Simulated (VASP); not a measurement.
System: LaN (rock salt type, first atom moved by 0.06 Å along [111]), 2 atoms in the cell.

All numbers below come from HSE06, plane waves, standard recommended PAW potentials in VASP 6.6.1.

Cutoff 400 eV; orbitals from an earlier step on the same cell; potentials La N; PREC = Normal; EDIFF = 1E-5; HFSCREEN = 0.208; HFRCUT = 0; PRECFOCK = Fast; k-mesh 4×4×4 Γ-centred; Fermi–Dirac smearing of 0.05 eV; no spin polarisation; no spin–orbit coupling.

```xyz
2
Lattice="0.0000 2.6600 2.6600 2.6600 0.0000 2.6600 2.6600 2.6600 0.0000" Properties=species:S:1:pos:R:3:forces:R:3 pbc="T T T" pressure_GPa=-4.43
La    0.0346    0.0346    0.0346    0.1278    0.1278    0.1278
N     2.6600    2.6600    2.6600   -0.1278   -0.1278   -0.1278
```

Forces are in eV/Å.

* Largest force: 0.221 eV/Å on La1 and N2
* Free energy TOTEN: -18.0465 eV
* Energy (σ→0): -18.0465 eV
* Smearing term TS: 0.0 meV/atom
* Gap on the mesh: 0.95 eV
* Valence electrons: 16
* Irreducible k-points: 13
* Command: vasp_std
* Hardware: 1 core of an Intel Xeon Platinum 8488C, shared host
* Wall time: about 84 s (this step alone, after a cheaper pre-step)
* Peak memory: 0.24 GiB

VASP prints the stress at a fixed plane-wave basis, so it holds the Pulay stress of this cutoff.

Where the force pushes the moved atom further off its site, the soft mode may be real or faked by the k-mesh. A gap read on the mesh is an upper bound of this method's gap, since the mesh can miss a band edge. The k-mesh is modest, so these values aren't fully converged in k. Spin–orbit coupling is left out; with heavy elements it can shift the gap and split levels by tenths of an eV. At or near VASP's default cutoff a basis error can pull the printed pressure down, by about 1 GPa or less for soft potentials and by 10 GPa or more for hard ones such as O, N and F, so even its sign can be wrong. Potentials made with PBE were used with another functional.
